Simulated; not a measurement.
# CaHf₃: from a trial structure to a relaxed crystal

Computed with DFT PBE, scalar-relativistic, plane waves, PAW. Cutoff 420 eV, Γ-centred k mesh, Gaussian smearing, no spin polarisation in the final step.

CaHf₃ was placed on the Na3As structure type (P6_3/mmc, No. 194), with Ca in place of As, Hf in place of Na, at a guessed volume.

```yaml
crystal:
  lattice:
    - [5.10368, 0.00000, 0.00000]
    - [-2.55184, 4.41991, 0.00000]
    - [0.00000, 0.00000, 8.91625]
  atoms:
    - { symbol: Ca, position: [0.33333, 0.66667, 0.25000] }
    - { symbol: Ca, position: [0.66667, 0.33333, 0.75000] }
    - { symbol: Hf, position: [0.00000, 0.00000, 0.25000] }
    - { symbol: Hf, position: [0.00000, 0.00000, 0.75000] }
    - { symbol: Hf, position: [0.33333, 0.66667, 0.58330] }
    - { symbol: Hf, position: [0.66667, 0.33333, 0.08330] }
    - { symbol: Hf, position: [0.33333, 0.66667, 0.91670] }
    - { symbol: Hf, position: [0.66667, 0.33333, 0.41670] }
```

Cell and atoms relax at zero pressure; the relaxation can't lower the symmetry of the start. After a coarse first stage the cell is made exact in the group found at 0.06 Å.

Energies over the elements count from the elements' standard structures at the same level, with no empirical corrections.

Describe the relaxed structure.

It keeps P6_3/mmc (No. 194). The result has the Na3As structure. Conventional cell: a = 5.060 Å, c = 9.359 Å. Around Ca lie 3 Hf at 2.92 Å and 8 Hf at 3.21–3.27 Å; around Hf on Wyckoff site b (2 atoms of the primitive cell) lie 3 Ca at 2.92 Å and 6 Hf at 3.27 Å; Hf on Wyckoff site f (4 atoms of the primitive cell) has 1 Hf at 2.95 Å, 4 Ca at 3.21–3.27 Å and 6 Hf at 3.27–3.40 Å.

```
Ca Hf
1.0
     5.06008    0.00000    0.00000
    -2.53004    4.38216    0.00000
     0.00000    0.00000    9.35920
Ca Hf
2 6
Direct
  0.33333 0.66667 0.25000
  0.66667 0.33333 0.75000
  0.00000 0.00000 0.25000
  0.00000 0.00000 0.75000
  0.33333 0.66667 0.59262
  0.66667 0.33333 0.09262
  0.33333 0.66667 0.90738
  0.66667 0.33333 0.40738
```

What are its volume, energy, density and gap?

The volume per atom is 25.94 Å³ and the density is 9.21 g/cm³. The energy over the elements is 0.80 eV/atom and the gap on the 12×12×4 mesh is 0 eV (a metal).

The final run used a 12×12×4 mesh on its 8-atom cell and 0.10 eV smearing. For metals, differences of a few meV/atom aren't resolved. Spin–orbit coupling is left out. Symmetry constrained the relaxation, so the result can be a saddle point.

Cost: 3 runs of about 9.4 core-minutes in all, on Arm Neoverse V1 (shared hosts).